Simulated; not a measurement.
The system is CrN.

```
Cr N
1.0
     2.50869    0.00000    0.00000
     0.00000    2.50869    0.00000
     0.00000    0.00000    2.50869
Cr N
1 1
Direct
  0.50000 0.50000 0.50000
  0.00000 0.00000 0.00000
```

The cell was built by a generator and needn't be a form met in nature.

```yaml
Program: an electronic-structure code
Task: relaxation of cell and atoms
Functional: r2SCAN
Potentials_or_basis: built-in PAW
Cutoff: "500 eV (not typed: the program's choice for these potentials)"
k_mesh: 11 × 11 × 11
Occupations: fermi-dirac, width 0.05 eV
Spin: collinear spin, ferromagnetic start
Starting_moments: "[3.0, 0.0] μB"
Hubbard_terms: Cr d U = 4 eV
```

At the start: volume 7.89 Å³/atom.

**Question.** How do energy, volume and symmetry change on relaxing?

**Answer.** It ends after 9 steps and the volume is 10.02 Å³/atom (+27.0 %); space group Pm-3m (No. 221, to 0.05 Å); moment 3.00 μB per cell.

The path:
```
step  energy change (eV)  largest force (eV/Å)  volume (Å³)
   1              0.0000                0.0000        15.79
   2             -0.4587                0.0000        17.52
   3             -0.6199                0.0000        19.12
   4             -0.6385                0.0000        19.82
   5             -0.6392                0.0000        20.02
   6             -0.6447                0.0000        20.02
   7             -0.6447                0.0000        20.05
   8             -0.6448                0.0000        20.05
   9             -0.6448                0.0000        20.05
```

Final structure:
```
Cr N
1.0
     2.71660    0.00000    0.00000
     0.00000    2.71660    0.00000
     0.00000    0.00000    2.71660
Cr N
1 1
Direct
  0.50000 0.50000 0.50000
  0.00000 0.00000 0.00000
```

Caveat: the magnetic or orbital state may not be the lowest; the electronic state changed during the relaxation; the volume moved by over 15 %; the plane-wave basis is chosen anew once the cell has moved, so the energies of steps on either side of that aren't comparable; a cell with one magnetic atom can't hold antiferromagnetic order, which such compounds often take; the PAW data sets come from PBE, with cores solved anew for the run's functional, which leaves a small shift of forces and pressure.

Run time: the r2SCAN+U cell relaxation behind this (2 atoms in its input) took 51 s of wall time on 2 threads of Arm Neoverse V2, with a peak memory of 0.61 GiB. Launch command: `dft run input.yaml --threads 2 --pin off --max-ram 5632MiB --backend cpu --events-out ev --progress --plain --runs-dir out`. The host was shared, so the time is rough. The program was a development build.
